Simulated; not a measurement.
Input

```yaml
crystal:
  lattice:
    - [2.9894665845, 0.0, 0.0]
    - [-1.4947332922, 2.5889540059, 0.0]
    - [0.0, 0.0, 10.117684327]
  atoms:
    - { symbol: As, position: [0.0, 0.0, 0.0] }
    - { symbol: As, position: [0.0, 0.0, 0.5] }
    - { symbol: As, position: [0.3333333333, 0.6666666667, 0.25] }
    - { symbol: As, position: [0.6666666667, 0.3333333333, 0.75] }
hamiltonian:
  xc: revpbe
  pseudopotentials:
    kind: paw
    paw:
      As: "pseudopotentials/As.paw"
basis:
  ecutwfc: 420
  fft_grid_basis: typed
kpoints:
  mp_grid: { grid: [14, 14, 4], shift: [0, 0, 0] }
magnetization:
  spin_polarized: false
scf:
  occupations: { method: fermi_dirac, width: 0.1 }
  lower_state_search: "off"
output:
  stress: true
```

and its output:

```
Engine: dft, x86_64-unknown-linux-gnu
Pseudopotentials: kind: paw
Pseudopotential: As, paw, valence charge 15, recommended cutoff 420 eV (normal) 
Functional definition: revPBE
  parameter kappa = 1.245
  parameter beta = 0.06672455060314922
  exchange = pbe_x(kappa = kappa, mu = beta*pi^2/3)
  correlation = pbe_c(beta = beta)
Crystal: 4 atoms, lattice volume = 78.307 Å³
Basis set: ecut = 420 eV, 1497 PW (Γ)
Bands: 35, of which v1, the nominal top of the filled ones, is band 30 counted from 1 (29 counted from 0)
Symmetry: 24 space group operations
Space group: P63/mmc (ITA 194), of the structure as read, at distance tolerance 4.3e-5 Å
k-points: 72 of 784
Non-local potential: As, projectors of the file, l = 0: 2, l = 1: 2, l = 2: 3, l = 3: 1
PAW form: soft (Blöchl's): semilocal exchange-correlation on the pseudo side does not see the compensation charge
PAW frozen core: As, regenerated for the run's functional, and the local potential with it (the file was generated under x = pbe(κ = 0.804, μ = 0.2195149727645171), c = pbe(β = 0.06672455060314922))
PAW one-centre angular grid: As, 590 points (default); XC on 64 Gauss nodes
Initial density: superposition of atomic densities (neutral atoms: chi_scale 0, normalization atom), corrected by the library's trained network
Initial wavefunctions: pseudopotential atomic-orbital guess
Functional: x = revpbe(κ = 1.245, μ = 0.2195149727645171), c = pbe(β = 0.06672455060314922)
SCF iter   1: F=—  HF=-19439.090105 eV  |F-HF|=—  |Δ(HF+E_count)|=         —  Δρ=2.00e-3  dr2=2.34e-3  ethr=1.77e-3  ⟨swp⟩=5.4  Hψ=8981  notcnv=0
SCF iter   2: F=—  HF=-19439.089693 eV  |F-HF|=—  |Δ(HF+E_count)|=   4.12e-4  Δρ=1.22e-3  dr2=1.01e-3  ethr=3.90e-6  ⟨swp⟩=2.6  Hψ=5332  notcnv=0
SCF iter   3: F=—  HF=-19439.089989 eV  |F-HF|=—  |Δ(HF+E_count)|=   2.97e-4  Δρ=4.40e-4  dr2=1.59e-4  ethr=1.68e-6  ⟨swp⟩=1.9  Hψ=2860  notcnv=0
SCF iter   4: F=—  HF=-19439.089992 eV  |F-HF|=—  |Δ(HF+E_count)|=   3.01e-6  Δρ=1.03e-4  dr2=5.54e-6  ethr=2.64e-7  ⟨swp⟩=3.0  Hψ=4927  notcnv=0
SCF iter   5: F=—  HF=-19439.089995 eV  |F-HF|=—  |Δ(HF+E_count)|=   2.11e-6  Δρ=1.40e-5  dr2=1.70e-7  ethr=9.23e-9  ⟨swp⟩=2.8  Hψ=4962  notcnv=0
SCF iter   6: F=-19439.089995 eV  HF=-19439.089995 eV  |F-HF|=5.53e-8  |Δ(HF+E_count)|=   5.83e-8  Δρ=5.18e-6  dr2=2.12e-8  ethr=1.67e-10  ⟨swp⟩=4.0  Hψ=9290  notcnv=0
SCF 1 converged in 6 iterations: F = -19439.089995 eV  dr2 = 2.12e-8
SCF converged after 6 iterations
Free energy (F): -19439.089995 eV
Harris-Foulkes:  -19439.089995 eV  (|F-HF|=5.53e-8)
Internal energy: -19439.020695 eV  (E = F + TS)
E sigma→0 (E₀):  -19439.055345 eV
Entropy (-TS):   -0.069299 eV (-17.325 meV/atom)
Fermi energy:    12.180745 eV
--- Per-component energies (eV) ---
  E_band       = -844.540709
  E_kinetic    = 405.155648
  E_local      = -5902.019906  (includes V_loc(G=0)·N_el)
  E_nonlocal   = -2688.713415
  E_hartree    = 3357.322204
  E_xc         = -316.010018
  E_vxc        = -315.182687  (∫ρ·V_xc dr)
  E_paw        = -7351.211335  (= ΣΔE_a)
  E_vpaw       = 941.578347  (= ΣTr[D̂ρ^β])
  E_aug_tail   = 0.000026  (compensation charges beyond the density's cutoff)
  E_ewald      = -6942.870640
  E_core_change = -0.673258  (= ΣΔE_core)
  E_smearing   = -0.069299  (= −TS)
  E_closure    = -0.000000  (closes the sum)
  Σ components = -19439.089995   (vs F -19439.089995, Δ=0.00e0)
--- Stress (GPa, compression-positive) ---
       -0.343378       0.000000       0.000000
       -0.000000      -0.343378       0.000000
        0.000000       0.000000       0.438249
  P = ⅓ Tr σ = -0.0828 GPa (-0.828 kbar)
```

Command:

```sh
dft run input.yaml --threads 2 --pin off --max-ram 5120MiB --backend cpu --events-out ev --progress --plain --runs-dir out
```

On 2 threads of Intel(R) Xeon(R) Platinum 8488C (Sapphire Rapids) (shared host) this took about 3.7 s of wall time and 6.9 s of CPU time.
